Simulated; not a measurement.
These are results of DFT PBE, scalar-relativistic, plane waves, PAW, not measurements. Each cell gets a short relaxation within its symmetry: 420 eV, a coarse mesh through Γ, smearing of 0.2 eV, at most 16 steps to 0.08 eV/Å and 0.8 GPa. No spin polarisation. Energies are free energies per atom, good to about 0.1 eV/atom between metallic cells, end volumes are rough, and groups of ends are read at 0.1 Å.

Two trial cells of Ge4BC3, not yet relaxed:

Cell 1.

```yaml
crystal:
  lattice:
    - [7.68257, 0.00000, 0.00000]
    - [0.00000, 1.65266, 4.95603]
    - [0.00000, -1.65266, 4.95603]
  atoms:
    - { symbol: Ge, position: [0.50000, 0.83044, 0.83044] }
    - { symbol: Ge, position: [0.21967, 0.60822, 0.60822] }
    - { symbol: Ge, position: [0.00000, 0.93327, 0.93327] }
    - { symbol: Ge, position: [0.78033, 0.60822, 0.60822] }
    - { symbol: B, position: [0.00000, 0.54314, 0.54314] }
    - { symbol: C, position: [0.23030, 0.32309, 0.32309] }
    - { symbol: C, position: [0.50000, 0.09401, 0.09401] }
    - { symbol: C, position: [0.76970, 0.32309, 0.32309] }
```

Cell 2.

```yaml
crystal:
  lattice:
    - [9.94386, 0.00000, 0.00000]
    - [0.00000, 2.42837, 2.58904]
    - [0.00000, -2.42837, 2.58904]
  atoms:
    - { symbol: Ge, position: [0.62118, 0.87633, 0.50447] }
    - { symbol: Ge, position: [0.37882, 0.50447, 0.87633] }
    - { symbol: Ge, position: [0.62118, 0.50447, 0.87633] }
    - { symbol: Ge, position: [0.37882, 0.87633, 0.50447] }
    - { symbol: B, position: [0.00000, 0.94930, 0.94930] }
    - { symbol: C, position: [0.00000, 0.32375, 0.32375] }
    - { symbol: C, position: [0.00000, 0.22665, 0.76850] }
    - { symbol: C, position: [0.00000, 0.76850, 0.22665] }
```

Q: Which is lower as given, and which after relaxing?

A: As given, cell 1 is lower by 0.92 eV/atom. Relaxed, cell 2 is lower by 0.59 eV/atom, so the order turns round. Cell 1 goes from Amm2 at 15.7 Å³/atom to Amm2 at 12.0 Å³/atom and gains 0.93 eV/atom. Cell 2 goes from Amm2 at 15.6 Å³/atom to Cmmm at 16.7 Å³/atom and gains 2.45 eV/atom. The closest pair in cell 1 goes from Ge–B at 1.81 Å to Ge–C at 2.00 Å. The closest pair in cell 2 goes from B–C at 1.14 Å to C–C at 1.28 Å. At the end: the shortest distance is 2.00 Å (Ge–C) in cell 1 and 1.28 Å (C–C) in cell 2. Cell 2 holds Ge–Ge chains (shortest 2.59 Å) and C–C units of three or more atoms (shortest 1.28 Å); in cell 1 the shortest Ge–Ge distance is 2.81 Å, near bonding range too and the shortest C–C distance is 2.87 Å. The lowest end among all the guesses of this search lies 0.27 eV/atom under the better of the two.

Weakly bound directions are ill-defined at this level, which has no dispersion term (Cmmm), and this can change margins and order among such cells.

Time and hardware: of two of the runs behind this (PBE cell relaxation; inputs of 8 atoms), the shorter took 2.1 min of wall time and the longer 4.1 min, on one thread of AMD EPYC 7R43 (Zen 3). Launch command: `dft run input.yaml --threads 1 --pin off --max-ram 2560MiB --backend cpu --events-out ev --progress --plain --runs-dir out`. The hosts were shared with other jobs. The program was a development build.
